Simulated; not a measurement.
## From the elastic tensor of PrBr₃ to moduli and sound speeds

Method: DFT PBE, scalar-relativistic, plane waves, PAW, and for the lanthanide a 4f-in-core norm-conserving potential. Settings: 660 eV plane-wave cutoff, Γ-centred 4×4×4 mesh, fixed occupations. No spin polarisation.

Space group Pm-3m (No. 221), cubic, a = 5.836 Å. Around Pr lie 6 Br at 2.92 Å; around Br lie 2 Pr at 2.92 Å.

It was reached by relaxing an invented guess, and it needn't be the stable form of this composition.

Relaxed-ion constants (GPa, on the Cartesian axes of the calculation):
```
70.0  4.3  4.3  0.0  0.0  0.0
 4.3 70.0  4.3  0.0  0.0  0.0
 4.3  4.3 70.0  0.0  0.0  0.0
 0.0  0.0  0.0  4.2  0.0  0.0
 0.0  0.0  0.0  0.0  4.2  0.0
 0.0  0.0  0.0  0.0  0.0  4.2
```

Density 3.180 g/cm³; 4 atoms in 198.74 Å³.

```json
{
 "Bulk modulus, Voigt / Reuss / Hill": "26.2 / 26.2 / 26.2 GPa",
 "Shear modulus, Voigt / Reuss / Hill": "15.7 / 6.5 / 11.1 GPa",
 "Young's modulus": "29 GPa",
 "Poisson ratio": "0.314",
 "Pugh ratio B/G": "2.36 (over 1.75, the rule of thumb for ductile)",
 "Universal anisotropy index": "7.04",
 "Longitudinal and transverse sound speeds": "3590 and 1868 m/s",
 "Debye temperature from the mean sound speed": "169 K"
}
```

The lanthanide is trivalent by construction, without f bands, f moments or other valences.

Cost: the PBE elastic-constant run behind this (4 atoms in its input) took 41 s of wall time on one thread of Intel Xeon at 2.7 GHz, with a peak memory of 0.55 GiB. The command was `dft run input.yaml --threads 1 --pin off --max-ram 2560MiB --backend cpu --events-out ev --progress --plain --runs-dir out`. The host was shared with other jobs. The program was a development build.
